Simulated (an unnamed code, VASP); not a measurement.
# Two plane-wave programs on Si3N4

The input INCAR:

```
SYSTEM = Si3N4
AGGAC    = 1.0          
AGGAX    = 1.0          
ALDAC    = 0.0          
ALDAX    = 1.0          
ALGO     = Normal         ! electronic algorithm
EDIFF    = 1E-6           ! SCF threshold, eV
EDIFFG   = -0.01          ! ionic threshold
ENCUT    = 600            ! plane-wave cutoff, eV
GGA      = B5             ! functional
IBRION   = 2              ! ionic algorithm
ISIF     = 3              ! what is computed and relaxed
ISMEAR   = -1             ! smearing method
IVDW     = 12             ! dispersion correction
LASPH    = .TRUE.         ! aspherical terms in the spheres
LCHARG   = .FALSE.        ! write CHGCAR
LREAL    = .FALSE.        ! projectors in reciprocal space
LWAVE    = .FALSE.        ! write WAVECAR
NELM     = 80             ! most SCF steps
NSW      = 60             ! ionic steps
PREC     = Accurate       ! precision mode
SIGMA    = 0.05           ! smearing width, eV
VDW_A1   = 0.4298       
VDW_A2   = 4.2359       
VDW_S6   = 1.0          
VDW_S8   = 2.6996
```

KPOINTS

```
k-points
0
G
  7 7 7
  0 0 0
```

POSCAR

```
Si3N4
1.0
    4.1307800000      0.0000000000      0.0000000000
    0.0000000000      4.1307800000      0.0000000000
    0.0000000000      0.0000000000      4.1307800000
Si N
3 4
Direct
    0.0000000000      0.0000000000      0.5000000000
    0.5000000000      0.0000000000      0.0000000000
    0.0000000000      0.5000000000      0.0000000000
    0.2395200000      0.2395200000      0.7604800000
    0.7604800000      0.7604800000      0.7604800000
    0.2395200000      0.7604800000      0.2395200000
    0.7604800000      0.2395200000      0.2395200000
```

input.yaml

```yaml
crystal:
  lattice:
    - [4.13078, 0.0, 0.0]
    - [0.0, 4.13078, 0.0]
    - [0.0, 0.0, 4.13078]
  atoms:
    - { symbol: Si, position: [0.0, 0.0, 0.5] }
    - { symbol: Si, position: [0.5, 0.0, 0.0] }
    - { symbol: Si, position: [0.0, 0.5, 0.0] }
    - { symbol: "N", position: [0.23952, 0.23952, 0.76048] }
    - { symbol: "N", position: [0.76048, 0.76048, 0.76048] }
    - { symbol: "N", position: [0.23952, 0.76048, 0.23952] }
    - { symbol: "N", position: [0.76048, 0.23952, 0.23952] }
hamiltonian:
  xc: blyp
  pseudopotentials: { kind: paw }
  dispersion: d3bj
kpoints:
  mp_grid: { grid: [7, 7, 7] }
scf:
  occupations: { method: fermi_dirac, width: 0.05 }
output:
  forces: true
  stress: true
  eigenvalues: true
  write_density: true
  write_potential: true
  elf: true
  volumetric_format: npy
relax:
  f_tol: 0.01
  max_steps: 40
  cell: { stress_tol: 0.05 }
```

The cell was built by a generator and needn't be a form met in nature.

Alike in both runs: task relaxation of cell and atoms; functional BLYP; dispersion D3(BJ); k mesh 7 × 7 × 7; occupations fermi-dirac, width 0.05 eV; no spin polarisation.

|  | VASP | unnamed code |
| --- | --- | --- |
| version | VASP 6.6.1 | unnamed code |
| potentials or method | VASP PAW PBE potentials, release 64 (Si, N) | unnamed-code PAW |
| plane-wave cutoff (eV) | 600 | 420 |
| valence electrons in the cell | 32 | 32 |

|  | VASP | unnamed code | unnamed code less VASP |
| --- | --- | --- | --- |
| gap on the k mesh at the Fermi level, each at its own relaxed structure (eV) | 3.01 | 3.02 | +0.005 |
| relaxed volume (Å³/atom) | 9.85 | 9.83 | -0.016 |
| relaxed cell length with the largest relative difference (Å) | 4.100 | 4.098 | -0.0023 |
| energy change over the relaxation (meV/atom) | -3 | -4 | -0.6 |

Caveats: the PAW data sets were made with another functional, which shifts forces and pressure a little (VASP); an odd mesh through Γ misses points on the zone boundary, where band edges often lie (VASP); odd divisions of the mesh miss points on the zone boundary, where band edges often lie, so the gap on the mesh can be too wide (unnamed code); the plane-wave basis is chosen anew once the cell has moved, so the energies of steps on either side of that aren't comparable (unnamed code); the pressure holds a Pulay correction of +0.6 GPa for the finite cutoff (unnamed code); the PAW data sets come from PBE, with cores solved anew for the run's functional, which leaves a small shift of forces and pressure (unnamed code). As with any semilocal functional, this BLYP gap is likely too small.

How long it took:

|  | VASP | unnamed code |
| --- | --- | --- |
| wall time | not given | 7.7 s |
| run on | 1 core | 4 threads |
| processor | Intel Xeon 6975P-C (Granite Rapids) | Arm Neoverse V1 |
| launch command | `mpirun -np 1 vasp_std > vasp.out` | `dft run input.yaml --threads 4 --pin off --max-ram 11264MiB --backend cpu --events-out ev --progress --plain --runs-dir out` |

Each run was timed once on a shared host, so it is rough. The unnamed code's time covers its whole relaxation, of 7 steps. The unnamed code was a development build. These times show the scale of the cost.
